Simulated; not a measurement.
Level of theory: DFT PBE, scalar-relativistic, plane waves, PAW. Cutoff 420 eV, Γ-centred meshes of about 0.25 Å⁻¹ or finer for metals and 0.3 Å⁻¹ for insulators (2π included), Gaussian smearing. No spin polarisation.

A search over trial structures of Ti4C3 gave this relaxed cell.

```cif
data_structure
_symmetry_space_group_name_H-M 'P 1'
_symmetry_Int_Tables_number 1
_cell_length_a 9.9402
_cell_length_b 9.9402
_cell_length_c 9.9402
_cell_angle_alpha 17.910
_cell_angle_beta 17.910
_cell_angle_gamma 17.910
_cell_volume 81.10
loop_
_atom_site_label
_atom_site_type_symbol
_atom_site_fract_x
_atom_site_fract_y
_atom_site_fract_z
_atom_site_occupancy
Ti1 Ti 0.12220 0.12220 0.12220 1
Ti2 Ti 0.62605 0.62605 0.62605 1
Ti3 Ti 0.87780 0.87780 0.87780 1
Ti4 Ti 0.37395 0.37395 0.37395 1
C1 C 0.75323 0.75323 0.75323 1
C2 C 0.00000 0.00000 0.00000 1
C3 C 0.24677 0.24677 0.24677 1
```

**Question.** Does it survive phonon and random-displacement tests?

**Answer.** As far as tested, yes. The phonons at Γ show no imaginary mode. (Phonon run: 12×12×12 k mesh, Gaussian smearing of 0.10 eV.) After random moves of the atoms it relaxes back. Other q points weren't tested. The optical modes at Γ run from 125 to 650 cm⁻¹. Around Ti on its first site lie 3 C at 2.07 Å; Ti on its second site has 6 C at 2.15–2.24 Å; C on a site of symmetry 3m has 3 Ti at 2.07 Å and 3 Ti at 2.24 Å; around C on a site of symmetry -3m lie 6 Ti at 2.15 Å.

Phonons of metals hang on the k mesh and the smearing.

Wall times, where recorded: PBE cell relaxation (7 atoms), 56 s on one thread; PBE phonon run, 15 min on 3 threads. They ran on AMD EPYC 9R45 (Zen 5). Launch command of the longer: `dft run input.yaml --threads 3 --pin off --max-ram 7680MiB --backend cpu --events-out ev --progress --plain --runs-dir out`. This isn't a like-for-like benchmark. The hosts were shared, so the times are rough. The program was a development build.
